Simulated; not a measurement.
input.yaml

```yaml
crystal:
  lattice:
    - [2.7294468375, 0.0, 0.0]
    - [-1.3647234187, 2.3637702995, 0.0]
    - [0.0, 0.0, 4.6926263659]
  atoms:
    - { symbol: Pt, position: [0.3333333333, 0.6666666667, 0.25] }
    - { symbol: Pt, position: [0.6666666667, 0.3333333333, 0.75] }
hamiltonian:
  xc: pbe
  pseudopotentials:
    kind: paw
    paw:
      Pt: "pseudopotentials/Pt.paw"
basis:
  ecutwfc: 420
  fft_grid_basis: typed
kpoints:
  mp_grid: { grid: [21, 21, 11], shift: [0, 0, 0] }
magnetization:
  spin_polarized: false
scf:
  occupations: { method: fermi_dirac, width: 0.1 }
output:
  stress: true
```

and its output:

```
Engine: dft, x86_64-unknown-linux-gnu
Pseudopotentials: kind: paw
Pseudopotential: Pt, paw, valence charge 18, recommended cutoff 420 eV (normal) 
Functional definition: PBE
  parameter kappa = 0.804
  parameter beta = 0.06672455060314922
  exchange = pbe_x(kappa = kappa, mu = beta*pi^2/3)
  correlation = pbe_c(beta = beta)
Crystal: 2 atoms, lattice volume = 30.276 Å³
Basis set: ecut = 420 eV, 597 PW (Γ)
Bands: 22, of which v1, the nominal top of the filled ones, is band 18 counted from 1 (17 counted from 0)
Symmetry: 24 space group operations
Space group: P63/mmc (ITA 194), of the structure as read, at distance tolerance 3.1e-5 Å
k-points: 288 of 4851
Non-local potential: Pt, projectors of the file, l = 0: 3, l = 1: 2, l = 2: 2, l = 3: 1
PAW form: soft (Blöchl's): semilocal exchange-correlation on the pseudo side does not see the compensation charge
PAW one-centre angular grid: Pt, 590 points (default); XC on 64 Gauss nodes
Initial density: superposition of atomic densities (neutral atoms: chi_scale 0, normalization atom), corrected by the library's trained network
Initial wavefunctions: pseudopotential atomic-orbital guess
Functional: x = pbe(κ = 0.804, μ = 0.2195149727645171), c = pbe(β = 0.06672455060314922)
SCF iter   1: F=—  HF=-25045.930053 eV  |F-HF|=—  |Δ(HF+E_count)|=         —  Δρ=5.74e-3  dr2=3.06e-3  ethr=1.77e-3  ⟨swp⟩=4.9  Hψ=24485  notcnv=0
SCF iter   2: F=—  HF=-25045.932752 eV  |F-HF|=—  |Δ(HF+E_count)|=   2.70e-3  Δρ=2.97e-3  dr2=8.40e-4  ethr=8.50e-6  ⟨swp⟩=2.1  Hψ=11235  notcnv=0
SCF iter   3: F=—  HF=-25045.933350 eV  |F-HF|=—  |Δ(HF+E_count)|=   5.98e-4  Δρ=4.24e-4  dr2=2.23e-5  ethr=2.33e-6  ⟨swp⟩=2.0  Hψ=8564  notcnv=0
SCF iter   4: F=—  HF=-25045.933372 eV  |F-HF|=—  |Δ(HF+E_count)|=   2.21e-5  Δρ=6.92e-5  dr2=1.05e-6  ethr=6.20e-8  ⟨swp⟩=2.1  Hψ=8874  notcnv=0
SCF iter   5: F=—  HF=-25045.933373 eV  |F-HF|=—  |Δ(HF+E_count)|=   1.26e-7  Δρ=2.02e-5  dr2=1.05e-7  ethr=2.92e-9  ⟨swp⟩=2.2  Hψ=9728  notcnv=0
SCF iter   6: F=-25045.933372 eV  HF=-25045.933372 eV  |F-HF|=7.28e-11  |Δ(HF+E_count)|=   1.30e-9  Δρ=3.29e-6  dr2=2.12e-9  ethr=2.78e-10  ⟨swp⟩=4.0  Hψ=20359  notcnv=0
SCF 1 converged in 6 iterations: F = -25045.933372 eV  dr2 = 2.12e-9
SCF converged after 6 iterations
Free energy (F): -25045.933372 eV
Harris-Foulkes:  -25045.933372 eV  (|F-HF|=7.28e-11)
Internal energy: -25045.823139 eV  (E = F + TS)
E sigma→0 (E₀):  -25045.878256 eV
Entropy (-TS):   -0.110234 eV (-55.117 meV/atom)
Fermi energy:    23.270639 eV
--- Per-component energies (eV) ---
  E_band       = -259.900636
  E_kinetic    = 1276.972787
  E_local      = -2937.335584  (includes V_loc(G=0)·N_el)
  E_nonlocal   = 399.777241
  E_hartree    = 1092.202431
  E_xc         = -524.270328
  E_vxc        = -606.654897  (∫ρ·V_xc dr)
  E_paw        = -18908.110985  (= ΣΔE_a)
  E_vpaw       = -577.063422  (= ΣTr[D̂ρ^β])
  E_aug_tail   = 0.000394  (compensation charges beyond the density's cutoff)
  E_ewald      = -5445.059095
  E_smearing   = -0.110234  (= −TS)
  E_closure    = 0.000000  (closes the sum)
  Σ components = -25045.933372   (vs F -25045.933372, Δ=0.00e0)
--- Stress (GPa, compression-positive) ---
       11.492749       0.000000       0.000000
        0.000000      11.492749       0.000000
        0.000000       0.000000      10.235332
  P = ⅓ Tr σ = 11.0736 GPa (110.736 kbar)
```

The PBE equation of state behind this (2 atoms in its input) needed 10 s (wall time) on one thread (processor not recorded). The program was a development build.
